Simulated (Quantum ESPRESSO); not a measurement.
# MgSe (P-6m2) in Quantum ESPRESSO: notebook, part 2 of 2

Quantum ESPRESSO 7.5. Earlier steps stand in the parts before.

## (4) Band structure, PBE

File pw.in:

```
&CONTROL
  calculation = 'scf'
  prefix = 'pwscf'
  outdir = './tmp'
  pseudo_dir = './pseudo'
  tprnfor = .true.
  tstress = .true.
  disk_io = 'low'
/
&SYSTEM
  ibrav = 0
  nat = 2
  ntyp = 2
  ecutwfc = 36
  ecutrho = 216
  nbnd = 14
  occupations = 'smearing'
  smearing = 'fd'
  degauss = 0.00367493
/
&ELECTRONS
  conv_thr = 4d-10
  electron_maxstep = 120
  mixing_beta = 0.5
/
ATOMIC_SPECIES
Mg    24.3050 Mg.GGA_PBE-JTH.UPF
Se    78.9710 Se.GGA_PBE-JTH.UPF
CELL_PARAMETERS angstrom
   4.4902595100    0.0000000000    0.0000000000
  -2.2451297500    3.8886788000    0.0000000000
   0.0000000000    0.0000000000    2.7588116000
ATOMIC_POSITIONS angstrom
Mg     0.0000000000    0.0000000000    0.0000000000
Se     2.2451297791    1.2962262537    1.3794058000
K_POINTS automatic
7 7 10 0 0 0
```

File pp_density.in:

```
&INPUTPP
  prefix = 'pwscf'
  outdir = './tmp'
  filplot = 'density.dat'
  plot_num = 0
/
&PLOT
  nfile = 1
  filepp(1) = 'density.dat'
  iflag = 3
  output_format = 6
  fileout = 'density.cube'
/
```

File pp_potential.in:

```
&INPUTPP
  prefix = 'pwscf'
  outdir = './tmp'
  filplot = 'potential.dat'
  plot_num = 11
/
&PLOT
  nfile = 1
  filepp(1) = 'potential.dat'
  iflag = 3
  output_format = 6
  fileout = 'potential.cube'
/
```

File bands.in:

```
&CONTROL
  calculation = 'bands'
  prefix = 'pwscf'
  outdir = './tmp'
  pseudo_dir = './pseudo'
  disk_io = 'low'
  verbosity = 'high'
/
&SYSTEM
  ibrav = 0
  nat = 2
  ntyp = 2
  ecutwfc = 36
  ecutrho = 216
  nbnd = 14
  occupations = 'smearing'
  smearing = 'fd'
  degauss = 0.00367493
/
&ELECTRONS
  conv_thr = 1d-08
  electron_maxstep = 120
  mixing_beta = 0.5
  diago_full_acc = .true.
/
ATOMIC_SPECIES
Mg    24.3050 Mg.GGA_PBE-JTH.UPF
Se    78.9710 Se.GGA_PBE-JTH.UPF
CELL_PARAMETERS angstrom
   4.4902595100    0.0000000000    0.0000000000
  -2.2451297500    3.8886788000    0.0000000000
   0.0000000000    0.0000000000    2.7588116000
ATOMIC_POSITIONS angstrom
Mg     0.0000000000    0.0000000000    0.0000000000
Se     2.2451297791    1.2962262537    1.3794058000
K_POINTS crystal
60
 0.0000000000  0.0000000000  0.0000000000 1
 0.1000000000  0.0000000000  0.0000000000 1
 0.2000000000  0.0000000000  0.0000000000 1
 0.3000000000  0.0000000000  0.0000000000 1
 0.4000000000  0.0000000000  0.0000000000 1
 0.5000000000  0.0000000000  0.0000000000 1
 0.4444444444  0.1111111111  0.0000000000 1
 0.3888888889  0.2222222222  0.0000000000 1
 0.3333333333  0.3333333333  0.0000000000 1
 0.2777777778  0.2777777778  0.0000000000 1
 0.2222222222  0.2222222222  0.0000000000 1
 0.1666666667  0.1666666667  0.0000000000 1
 0.1111111111  0.1111111111  0.0000000000 1
 0.0555555556  0.0555555556  0.0000000000 1
 0.0000000000  0.0000000000  0.0000000000 1
 0.0000000000  0.0000000000  0.0625000000 1
 0.0000000000  0.0000000000  0.1250000000 1
 0.0000000000  0.0000000000  0.1875000000 1
 0.0000000000  0.0000000000  0.2500000000 1
 0.0000000000  0.0000000000  0.3125000000 1
 0.0000000000  0.0000000000  0.3750000000 1
 0.0000000000  0.0000000000  0.4375000000 1
 0.0000000000  0.0000000000  0.5000000000 1
 0.0833333333  0.0000000000  0.5000000000 1
 0.1666666667  0.0000000000  0.5000000000 1
 0.2500000000  0.0000000000  0.5000000000 1
 0.3333333333  0.0000000000  0.5000000000 1
 0.4166666667  0.0000000000  0.5000000000 1
 0.5000000000  0.0000000000  0.5000000000 1
 0.4444444444  0.1111111111  0.5000000000 1
 0.3888888889  0.2222222222  0.5000000000 1
 0.3333333333  0.3333333333  0.5000000000 1
 0.2857142857  0.2857142857  0.5000000000 1
 0.2380952381  0.2380952381  0.5000000000 1
 0.1904761905  0.1904761905  0.5000000000 1
 0.1428571429  0.1428571429  0.5000000000 1
 0.0952380952  0.0952380952  0.5000000000 1
 0.0476190476  0.0476190476  0.5000000000 1
 0.0000000000  0.0000000000  0.5000000000 1
 0.5000000000  0.0000000000  0.5000000000 1
 0.5000000000  0.0000000000  0.4500000000 1
 0.5000000000  0.0000000000  0.4000000000 1
 0.5000000000  0.0000000000  0.3500000000 1
 0.5000000000  0.0000000000  0.3000000000 1
 0.5000000000  0.0000000000  0.2500000000 1
 0.5000000000  0.0000000000  0.2000000000 1
 0.5000000000  0.0000000000  0.1500000000 1
 0.5000000000  0.0000000000  0.1000000000 1
 0.5000000000  0.0000000000  0.0500000000 1
 0.5000000000  0.0000000000  0.0000000000 1
 0.3333333333  0.3333333333  0.0000000000 1
 0.3333333333  0.3333333333  0.0555555556 1
 0.3333333333  0.3333333333  0.1111111111 1
 0.3333333333  0.3333333333  0.1666666667 1
 0.3333333333  0.3333333333  0.2222222222 1
 0.3333333333  0.3333333333  0.2777777778 1
 0.3333333333  0.3333333333  0.3333333333 1
 0.3333333333  0.3333333333  0.3888888889 1
 0.3333333333  0.3333333333  0.4444444444 1
 0.3333333333  0.3333333333  0.5000000000 1
```

Potentials or basis: JTH 2.0 PBE.

The run is started by

```console
$ OMP_NUM_THREADS=1 pw.x -in pw.in > pw.out
$ OMP_NUM_THREADS=1 pp.x -in pp_density.in > pp_density.out
$ OMP_NUM_THREADS=1 pp.x -in pp_potential.in > pp_potential.out
$ OMP_NUM_THREADS=1 pw.x -in bands.in > bands.out
```

Wall time 20 s (1 thread of Arm Neoverse V2, shared host); peak memory 0.09 GiB.

It converged, with:

| Quantity | Value |
| --- | --- |
| Free energy | -4500.5183 eV |
| Pressure | 2.6 GPa |
| Band gap on the k mesh | none (metal or under the smearing width) |

Stress tensor (GPa, compression positive):
```
-1.92  0.00  0.00
 0.00 -1.92  0.00
 0.00  0.00 11.61
```

Levels at the corners of the path, in eV from the Fermi level:
| point | band 4 | band 5 | band 6 | band 7 | band 8 | band 9 | band 10 | band 11 | band 12 | band 13 |
| --- | --- | --- | --- | --- | --- | --- | --- | --- | --- | --- |
| Γ | -43.97 | -15.37 | -4.35 | -4.35 | -2.59 | 2.18 | 2.18 | 2.24 | 5.03 | 8.64 |
| M | -43.97 | -15.11 | -6.90 | -4.87 | -0.85 | 2.36 | 4.00 | 6.22 | 7.12 | 7.91 |
| K | -43.97 | -15.07 | -6.70 | -5.75 | 1.35 | 2.38 | 3.10 | 3.52 | 8.63 | 9.49 |
| Γ | -43.97 | -15.37 | -4.35 | -4.35 | -2.59 | 2.18 | 2.18 | 2.24 | 5.03 | 8.64 |
| A | -44.01 | -12.71 | -7.19 | -1.99 | -1.99 | 1.07 | 3.46 | 4.57 | 4.57 | 6.07 |
| L | -44.01 | -12.52 | -6.81 | -3.87 | -2.39 | 0.46 | 2.63 | 3.46 | 5.07 | 7.43 |
| H | -44.01 | -12.49 | -6.76 | -3.70 | -3.00 | 0.80 | 1.73 | 3.79 | 7.52 | 7.64 |
| A | -44.01 | -12.71 | -7.19 | -1.99 | -1.99 | 1.07 | 3.46 | 4.57 | 4.57 | 6.07 |
| L | -44.01 | -12.52 | -6.81 | -3.87 | -2.39 | 0.46 | 2.63 | 3.46 | 5.07 | 7.43 |
| M | -43.97 | -15.11 | -6.90 | -4.87 | -0.85 | 2.36 | 4.00 | 6.22 | 7.12 | 7.91 |
| K | -43.97 | -15.07 | -6.70 | -5.75 | 1.35 | 2.38 | 3.10 | 3.52 | 8.63 | 9.49 |
| H | -44.01 | -12.49 | -6.76 | -3.70 | -3.00 | 0.80 | 1.73 | 3.79 | 7.52 | 7.64 |

Caveat: the cutoff is low for these files, which shifts pressure and relaxed volume.

## (5) Band structure, PBE

pw.in, as its differences from that of step 4:

```diff
@@ -13,5 +13,4 @@
   ntyp = 2
-  ecutwfc = 36
-  ecutrho = 216
-  nbnd = 14
+  ecutwfc = 104
+  nbnd = 25
   occupations = 'smearing'
@@ -26,4 +25,4 @@
 ATOMIC_SPECIES
-Mg    24.3050 Mg.GGA_PBE-JTH.UPF
-Se    78.9710 Se.GGA_PBE-JTH.UPF
+Mg    24.3050 Mg.upf
+Se    78.9710 Se.upf
 CELL_PARAMETERS angstrom
```

bands.in, as its differences from that of step 4:

```diff
@@ -12,5 +12,4 @@
   ntyp = 2
-  ecutwfc = 36
-  ecutrho = 216
-  nbnd = 14
+  ecutwfc = 104
+  nbnd = 25
   occupations = 'smearing'
@@ -26,4 +25,4 @@
 ATOMIC_SPECIES
-Mg    24.3050 Mg.GGA_PBE-JTH.UPF
-Se    78.9710 Se.GGA_PBE-JTH.UPF
+Mg    24.3050 Mg.upf
+Se    78.9710 Se.upf
 CELL_PARAMETERS angstrom
```

Potentials or basis: PseudoDojo 0.4 SR PBE stringent.

The run is started by

```console
$ OMP_NUM_THREADS=1 pw.x -in pw.in > pw.out
$ OMP_NUM_THREADS=1 pw.x -in bands.in > bands.out
```

Wall time 2.2 min (1 thread of Arm Neoverse V2, shared host); peak memory 0.18 GiB.

It converged, with:

* Free energy: -10821.5960 eV
* Pressure: 3.0 GPa
* Band gap on the k mesh: none (metal or under the smearing width)

Stress tensor (GPa, compression positive):
```
-1.51  0.00  0.00
 0.00 -1.51  0.00
 0.00  0.00 12.01
```

Levels at the corners of the path, in eV from the Fermi level:
```csv
point,band 14,band 15,band 16,band 17,band 18,band 19,band 20,band 21
Γ,-15.36,-4.34,-4.34,-2.59,2.20,2.20,2.24,5.01
M,-15.10,-6.90,-4.86,-0.84,2.36,4.00,6.22,7.12
K,-15.06,-6.69,-5.75,1.34,2.38,3.13,3.52,8.62
Γ,-15.36,-4.34,-4.34,-2.59,2.20,2.20,2.24,5.01
A,-12.70,-7.18,-1.98,-1.98,1.06,3.44,4.58,4.58
L,-12.51,-6.80,-3.87,-2.38,0.48,2.62,3.47,5.05
H,-12.48,-6.75,-3.70,-2.98,0.82,1.75,3.77,7.52
A,-12.70,-7.18,-1.98,-1.98,1.06,3.44,4.58,4.58
L,-12.51,-6.80,-3.87,-2.38,0.48,2.62,3.47,5.05
M,-15.10,-6.90,-4.86,-0.84,2.36,4.00,6.22,7.12
K,-15.06,-6.69,-5.75,1.34,2.38,3.13,3.52,8.62
H,-12.48,-6.75,-3.70,-2.98,0.82,1.75,3.77,7.52
```

## (6) Band structure, PBE

pw.in, as its differences from that of step 5:

```diff
@@ -13,4 +13,4 @@
   ntyp = 2
-  ecutwfc = 104
-  nbnd = 25
+  ecutwfc = 86
+  nbnd = 20
   occupations = 'smearing'
```

pp_density.in is that of step 4.

pp_potential.in is that of step 4.

File pp_elf.in:

```
&INPUTPP
  prefix = 'pwscf'
  outdir = './tmp'
  filplot = 'elf.dat'
  plot_num = 8
/
&PLOT
  nfile = 1
  filepp(1) = 'elf.dat'
  iflag = 3
  output_format = 6
  fileout = 'elf.cube'
/
```

bands.in, as its differences from that of step 5:

```diff
@@ -12,4 +12,4 @@
   ntyp = 2
-  ecutwfc = 104
-  nbnd = 25
+  ecutwfc = 86
+  nbnd = 20
   occupations = 'smearing'
```

Potentials or basis: PseudoDojo 0.4.1 SR PBE standard.

The run is started by

```console
$ OMP_NUM_THREADS=1 pw.x -in pw.in > pw.out
$ OMP_NUM_THREADS=1 pp.x -in pp_density.in > pp_density.out
$ OMP_NUM_THREADS=1 pp.x -in pp_potential.in > pp_potential.out
$ OMP_NUM_THREADS=1 pp.x -in pp_elf.in > pp_elf.out
$ OMP_NUM_THREADS=1 pw.x -in bands.in > bands.out
```

It took 98 s on 1 thread of Arm Neoverse V2, shared host; peak memory 0.12 GiB.

It converged, with:

```yaml
Free_energy: -4916.0087 eV
Pressure: 2.8 GPa
Band_gap_on_the_k_mesh: none (metal or under the smearing width)
```

Stress tensor (GPa, compression positive):
```
-1.69  0.00  0.00
 0.00 -1.69  0.00
 0.00  0.00 11.87
```

Levels at the corners of the path, in eV from the Fermi level:
```
point  band 10  band 11  band 12  band 13  band 14  band 15  band 16  band 17
    Γ   -15.36    -4.34    -4.34    -2.59     2.20     2.20     2.23     5.00
    M   -15.10    -6.90    -4.86    -0.84     2.36     4.00     6.22     7.12
    K   -15.06    -6.69    -5.75     1.34     2.37     3.12     3.52     8.61
    Γ   -15.36    -4.34    -4.34    -2.59     2.20     2.20     2.23     5.00
    A   -12.70    -7.18    -1.98    -1.98     1.06     3.44     4.58     4.58
    L   -12.51    -6.80    -3.87    -2.38     0.48     2.62     3.47     5.05
    H   -12.49    -6.75    -3.70    -2.98     0.82     1.74     3.77     7.52
    A   -12.70    -7.18    -1.98    -1.98     1.06     3.44     4.58     4.58
    L   -12.51    -6.80    -3.87    -2.38     0.48     2.62     3.47     5.05
    M   -15.10    -6.90    -4.86    -0.84     2.36     4.00     6.22     7.12
    K   -15.06    -6.69    -5.75     1.34     2.37     3.12     3.52     8.61
    H   -12.49    -6.75    -3.70    -2.98     0.82     1.74     3.77     7.52
```

## (7) Overview

```tsv
potentials or basis	cutoff (eV)	gap on the mesh (eV)	pressure (GPa)
unnamed-code NC SR PBE	1170	none	2.8
GBRV 1.5 PBE	612	none	2.7
JTH 2.0 PBE	490	none	2.6
PseudoDojo 0.4 SR PBE stringent	1415	none	3.0
PseudoDojo 0.4.1 SR PBE standard	1170	none	2.8
```

Alike in all rows: task band structure; level PBE; no spin polarisation; cell as given; k mesh 7 × 7 × 10; smearing fermi-dirac 0.05 eV.

Caveats: the cutoff is low for these files, which shifts pressure and relaxed volume (some runs).

Absolute energies hang on the potentials; compare differences alone.
